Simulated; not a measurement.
Two states of NiPtF$_{5}$

```
Ni F Pt
1.0
     4.80493    0.04544   -0.00577
    -2.36311    4.37503   -0.00973
    -2.39468    1.42972    4.75565
Ni F Pt
1 5 1
Direct
  0.47910 0.50574 0.49480
  0.23739 0.12446 0.73044
  0.89883 0.38139 0.76523
  0.62401 0.74430 0.74686
  0.74605 0.86306 0.26592
  0.11808 0.63866 0.24747
  0.01294 0.99463 0.00682
```

Level: PBE, with U_eff = 4.67 eV on Ni d (all-electron-ortho-atomic projectors); 420 eV; 5×4×4 (shifted by 0.5, 0.5, 0 steps) mesh; fermi-dirac occupations (width 0.0281 eV); the program, fixed geometry. The cell carries a charge of -1 e on a uniform background.

State A: Ni1 up (collinear spin). State B: no moments (no spin polarisation).

Which state is lower, and how do they differ?

State A is lower by 230.7 meV an atom at zero smearing; in free energy at this smearing B lies +230.1 meV an atom from A.

| state | free energy (meV/atom) | largest moment in a small sphere (μB) | net moment (μB/cell) | gap on mesh (eV) | pressure (GPa) | largest force (eV/Å) |
| --- | --- | --- | --- | --- | --- | --- |
| A | 0.0 | 1.52 | 2.00 | 0.79 | n/a | 6.11 |
| B | 230.1 | 0.00 | 0.00 | metal | n/a | 4.98 |

Origin: a cell with a point defect, so it need not be a known compound. Caveats: an odd or shifted mesh can miss the band edges, so this level's true gap may be smaller; no spin-orbit coupling, which can shift this gap by tenths of an eV; atoms or cell far from equilibrium; charged cell with a uniform background; gaps of Fe, Co and Ni magnets come out low on these datasets; the k mesh is coarse if the cell is a metal.

Cost: of two timed runs behind this (inputs of 7 atoms), the shorter took 1.8 min of wall time and the longer 2.2 min, on one thread (processor not recorded). The program was a development build.
